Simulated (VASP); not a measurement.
**VASP inputs for SnS (strained rocksalt)**

INCAR

```
ENCUT = 520
METAGGA = R2SCAN
ALGO = Normal
EDIFF = 1E-7
NELM = 120
ISMEAR = -1
NBANDS = 17
NSW = 0
LASPH = .TRUE.
LCHARG = .TRUE.
ISIF = 2
SIGMA = 0.02
LELF = .TRUE.
IBRION = -1
PREC = Accurate
LWAVE = .FALSE.
LREAL = .FALSE.
```

KPOINTS

```
KPOINTS created by Atomic Simulation Environment
0
Gamma
8 8 8
0 0 0
```

KPOINTS_OPT

```
special points
9
Reciprocal
0.0000000000 0.0000000000 0.0000000000 1
0.5000000000 0.0000000000 0.5000000000 1
0.6250000000 0.2500000000 0.6250000000 1
0.3750000000 0.3750000000 0.7500000000 1
0.5000000000 0.5000000000 0.5000000000 1
0.5000000000 0.2500000000 0.7500000000 1
0.5000000000 0.4750000000 0.5250000000 1
0.4681800000 0.4991050000 -0.4687500000 1
-0.0623370000 -0.0102540000 0.4547530000 1
```

POSCAR

```
Sn S
 1.0000000000000000
     0.0390051395000000    2.9135347076000002    2.9135347076000002
     2.9135347076000002    0.0390051395000000    2.9135347076000002
     2.9135347076000002    2.9135347076000002    0.0390051395000000
 Sn  S
   1   1
Cartesian
  0.0000000000000000  0.0000000000000000  0.0000000000000000
  2.9330372773499995  2.9330372773499995  2.9330372773500000
```

VASP ran with the recommended PBE PAW datasets (20 valence electrons in the cell).

Task: Estimate the main results of this run.

Result: gap between bands v and c -0.10 eV (bands overlap: a metal); least direct gap 0.07 eV; pressure 0.5 GPa.

Band v is the last that the valence electrons fill when counted band by band, and c is the next. Levels in eV from the top of v:

```json
{"point": "Γ", "v−1": "-3.27", "v": "-3.27", "c": "4.66", "c+1": "4.66"}
{"point": "X", "v−1": "-4.81", "v": "-4.67", "c": "2.81", "c+1": "5.33"}
{"point": "K", "v−1": "-4.19", "v": "-3.12", "c": "2.94", "c+1": "3.50"}
{"point": "L", "v−1": "-3.03", "v": "-0.12", "c": "0.41", "c+1": "1.21"}
{"point": "W", "v−1": "-5.83", "v": "-1.62", "c": "1.47", "c+1": "4.26"}
```

Cost: the r2SCAN single point behind this (2 atoms in its input) needed 2 min of wall time on one MPI rank of Intel Xeon Platinum 8488C. The command was `mpirun -np 1 vasp_std`. The host was shared, so the time is rough.
